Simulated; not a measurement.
MgBr2 as a 1T monolayer, relaxed with r2SCAN. In-plane lattice: a = 3.851 Å, b = 3.851 Å, γ = 120.0°; thickness between the outer nuclei 2.99 Å. Mg has 6 Br at 2.68 Å; Br has 3 Mg at 2.68 Å.

4 runs of a plane-wave code on this cell differ in the functional (and in the settings that go with it). Levels are in eV from each run's valence top; v1 is the last filled band, c1 the first empty one.

Run A, mean stress -0.1 N/m (compression positive):
```
point     v2     v1    c1    c2
    Γ   0.00   0.00  6.38  7.50
    M  -0.57  -0.43  6.92  8.28
    K  -0.62  -0.62  7.95  9.71
```

Run B, mean stress +0.6 N/m (compression positive):
```
point     v2     v1    c1    c2
    Γ   0.00   0.00  4.86  6.06
    M  -0.54  -0.40  5.49  6.85
    K  -0.58  -0.58  6.45  8.23
```

Run C, mean stress 0.0 N/m (compression positive):
```
point     v2     v1    c1     c2
    Γ   0.00   0.00  6.78   7.95
    M  -0.60  -0.44  7.44   8.79
    K  -0.65  -0.65  8.49  10.23
```

Run D, mean stress 0.0 N/m (compression positive):
```
point     v2     v1    c1    c2
    Γ   0.00   0.00  6.07  7.24
    M  -0.59  -0.43  6.71  8.06
    K  -0.64  -0.64  7.73  9.49
```

**Question.** Match the runs to PBE, r2SCANh, HSE06, PBE0.

**Answer.** A is r2SCANh, B is PBE, C is PBE0, D is HSE06. In order of the gap: PBE 4.86, HSE06 6.07, r2SCANh 6.38, PBE0 6.78 eV.

The cell comes from a prototype generator: it can be a known phase or a hypothetical one. Spin polarisation is off.

The runs are scalar-relativistic, without spin-orbit coupling.

The program warns that its thresholds are loose for a hybrid's stress.

The meshes of the hybrids are coarse, so their gaps aren't converged to the digits shown.

Run times: 6 timed runs behind this (inputs of 3 atoms) took 5.6 to 66 s of wall time each (median 44 s), on 2 threads of AMD EPYC 7R13 (Zen 3), plus one NVIDIA H100 GPU for 5 of the runs. For example: PBE band structure, 5.6 s on 2 threads; r2SCAN relaxation, 38 s on one NVIDIA H100 GPU, with 2 threads; r2SCANh single point, 49 s on one NVIDIA H100 GPU, with 2 threads; HSE06 single point, 66 s on one NVIDIA H100 GPU, with 2 threads. Each time covers all that its run computed. The hosts were shared with other jobs. The program was a development build.
